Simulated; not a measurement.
## rocksalt-structured LaP

The computed numbers are results of PBE, scalar-relativistic (no spin polarisation) in a plane-wave PAW code at 420 eV, 4×4×4 k-mesh, Gaussian smearing of 0.05 eV; PAW files: the program's generated set soft_2.

```cif
data_structure
_symmetry_space_group_name_H-M 'P 1'
_symmetry_Int_Tables_number 1
_cell_length_a 8.5603
_cell_length_b 8.5603
_cell_length_c 8.5603
_cell_angle_alpha 60.000
_cell_angle_beta 60.000
_cell_angle_gamma 60.000
_cell_volume 443.56
loop_
_atom_site_label
_atom_site_type_symbol
_atom_site_fract_x
_atom_site_fract_y
_atom_site_fract_z
_atom_site_occupancy
La1 La 0.25000 0.25000 0.25000 1
P1 P 0.00000 0.00000 0.00000 1
La2 La 0.25000 0.25000 0.75000 1
P2 P 0.00000 0.00000 0.50000 1
La3 La 0.25000 0.75000 0.25000 1
P3 P 0.00000 0.50000 0.00000 1
La4 La 0.25000 0.75000 0.75000 1
P4 P 0.00000 0.50000 0.50000 1
La5 La 0.75000 0.25000 0.25000 1
P5 P 0.50000 0.00000 0.00000 1
La6 La 0.75000 0.25000 0.75000 1
P6 P 0.50000 0.00000 0.50000 1
La7 La 0.75000 0.75000 0.25000 1
P7 P 0.50000 0.50000 0.00000 1
La8 La 0.75000 0.75000 0.75000 1
P8 P 0.50000 0.50000 0.50000 1
```

The start was a prototype's sites filled with these elements; the Crystallography Open Database holds the compound in this structure.

The cell above (space group Fm-3m at a tolerance of 0.05 Å) comes from a relaxation within its symmetry on a finer mesh. All atoms were then moved at random (spread 0.05 Å) and the cell was relaxed without symmetry.

Task: Does the structure survive?

Result: It returns: the energy ends within 0.1 meV/atom of the undisturbed cell and space group Fm-3m is found again (tolerance 0.05 Å). The test covers only distortions that fit this cell.

step (a selection, trial steps included), E − E(end) (meV/atom) and a bar:
```
        1       21.6 ##############################
        2       17.7 #########################
        3        0.0 
        4        0.0
```

Spin–orbit coupling, which matters for such heavy elements, is left out. The k-mesh is coarse, so small energy differences aren't converged.

Wall time of the runs with 16 atoms in the input, where recorded: PBE single point, 7.7 s; PBE cell relaxation, 5.5 min. They ran on 2 threads of Intel Xeon Platinum 8488C (Sapphire Rapids). Launch command: `dft run input.yaml --threads 2 --pin off --max-ram 2662MiB --backend cpu --events-out ev --progress --plain --runs-dir out`. Each time covers all that its run computed. The hosts were shared, so the times are rough. The program was a development build.
